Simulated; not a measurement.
**LiTi: convergence with smearing width**

LiTi:

```
CELL_PARAMETERS angstrom
2.23558 -1.32683 0.00000
2.23558 1.32683 0.00000
-0.99419 0.00000 4.48795
ATOMIC_POSITIONS crystal
Li 0.33504 0.32729 0.26644
Ti 0.67853 0.67380 0.75993
```

The cell was built by a generator and needn't be a form met in nature.

The cell isn't the ideal one: atoms moved at random, drawn with an rms of 0.05 Å.

```yaml
Program: an electronic-structure code
Task: convergence study
Functional: PBE
Potentials_or_basis: built-in PAW
Cutoff: "420 eV (not typed: the program's choice for these potentials)"
k_mesh: 8 × 8 × 5
Occupations: cold, width 0.3 eV
Spin: no spin polarisation
```

These are the settings of the first run; the series varies smearing width, with any setting tied to it.

Hardware: 2 threads of Arm Neoverse V1, on a shared host.

Problem. The values tried are 0.3 eV, 0.2 eV, 0.15 eV, 0.1 eV, 0.05 eV, 0.025 eV, 0.01 eV, 0.005 eV, loosest first. From which on does the energy stay within 1 meV/atom of the tightest run that finished?

Solution. From 0.2 eV on.

| smearing width | energy less the tightest run, at zero smearing (meV/atom) | pressure (GPa) | largest force (eV/Å) | SCF cycles | CPU time (s) | peak memory (GiB) |
| --- | --- | --- | --- | --- | --- | --- |
| 0.3 eV | -1.58 | 19.01 | 0.348 | 7 | 5.3 | 0.34 |
| 0.2 eV | -0.40 | 19.04 | 0.348 | 7 | 5.5 | 0.35 |
| 0.15 eV | 0.13 | 19.02 | 0.349 | 7 | 5.3 | 0.35 |
| 0.1 eV | 0.22 | 18.97 | 0.349 | 6 | 4.5 | 0.34 |
| 0.05 eV | 0.03 | 18.97 | 0.350 | 6 | 4.5 | 0.35 |
| 0.025 eV | -0.02 | 19.01 | 0.353 | 7 | 5.1 | 0.34 |
| 0.01 eV | 0.00 | 19.01 | 0.354 | 7 | 5.1 | 0.34 |
| 0.005 eV | 0.00 | 19.02 | 0.353 | 7 | 5.1 | 0.35 |

Against the tightest run, the pressure stays within 0.1 GPa from 0.3 eV on; the largest force stays within 0.005 eV/Å from 0.15 eV on. Narrower smearing needs a denser k mesh, so at a fixed mesh the narrowest width isn't the most accurate. The tightest run that finished is the yardstick and may itself not be fully converged.
